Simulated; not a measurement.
This guess for MoWS4 is about to be relaxed.

```xyz
6
Lattice="2.3963 0.0000 0.0000 -1.1982 2.0753 0.0000 0.0000 0.0000 26.0913" Properties=species:S:1:pos:R:3 pbc="T T T"
Mo    0.0000    0.0000   13.0457
W     0.0000    0.0000    0.0000
S     0.0000    1.3835    1.1675
S     0.0000    1.3835   14.2132
S     0.0000    1.3835   11.8782
S     0.0000    1.3835   24.9238
```

Method: DFT PBE, scalar-relativistic, plane waves, PAW. Cutoff 420 eV, Gaussian smearing, Γ-centred meshes. Cell and atoms relax first on a coarse mesh and then on a converged one. In between, the cell is made exact in the group found at 0.06 Å. The steps can't lower the symmetry of their start. Collinear spin, starting moments Mo 1.0 μB; they died out on the coarse mesh, so the last step has no spin.

A guess keeps its type if space group and coordination stay and the shape of the cell changes little (axis ratios within about 15 %, angles within 6°); the volume may change.

Task: Does it keep its structure type, or change into something else?

Result: It doesn't keep its type. The symmetry stays P-6m2 (No. 187). The volume per atom grows by 6.0 %, from 21.6 to 22.9 Å³. The shortest distance goes from 1.81 Å (Mo–S and W–S) to 2.41 Å (Mo–S). The ratio c/a of the conventional cell changes by a factor of 0.45. Counting neighbours within 15 % of an atom's shortest distance, the start has Mo 6, S 3, W 6 and the end Mo 6, S 3, W 6. In detail, at the end Mo has 6 S at 2.41 Å; W has 6 S at 2.42 Å; S on its first site is surrounded by 3 W at 2.42 Å; 1 more site not described.

```cif
data_structure
_symmetry_space_group_name_H-M 'P 1'
_symmetry_Int_Tables_number 1
_cell_length_a 3.1870
_cell_length_b 3.1870
_cell_length_c 15.6330
_cell_angle_alpha 90.000
_cell_angle_beta 90.000
_cell_angle_gamma 120.000
_cell_volume 137.51
loop_
_atom_site_label
_atom_site_type_symbol
_atom_site_fract_x
_atom_site_fract_y
_atom_site_fract_z
_atom_site_occupancy
Mo1 Mo 0.00000 0.00000 0.50000 1
W1 W 0.00000 0.00000 0.00000 1
S1 S 0.33333 0.66667 0.10051 1
S2 S 0.33333 0.66667 0.59992 1
S3 S 0.33333 0.66667 0.40008 1
S4 S 0.33333 0.66667 0.89949 1
```

Formation energies are uncorrected and refer to the elements' standard structures at the same level.

Task: At what energy does it end?

Result: −0.862 eV/atom. A negative formation energy is needed for stability but isn't enough: competing phases decide.

The last run used a 12×12×2 mesh (in the run's order of axes) for its 6-atom cell and Gaussian smearing of 0.02 eV. No dispersion correction is applied, so the spacing and binding between layers, chains or molecules are poorly described. Spin–orbit coupling, which can matter for W, is left out. The reference form of S is held partly by dispersion forces, which this level lacks. Symmetry constrained the relaxation, so the result can be a saddle point.

Wall-clock times with 6 atoms in the input, where recorded: PBE single point, 18 s; PBE cell relaxation (2 runs), 19 s to 5.2 min each. They ran on one thread of Intel Xeon 6975P-C (Granite Rapids). Launch command: `dft run input.yaml --threads 1 --pin off --max-ram 2560MiB --backend cpu --events-out ev --progress --plain --runs-dir out`. The times give a sense of scale, and aren't a controlled comparison. The hosts were shared with other jobs. The program was a development build.
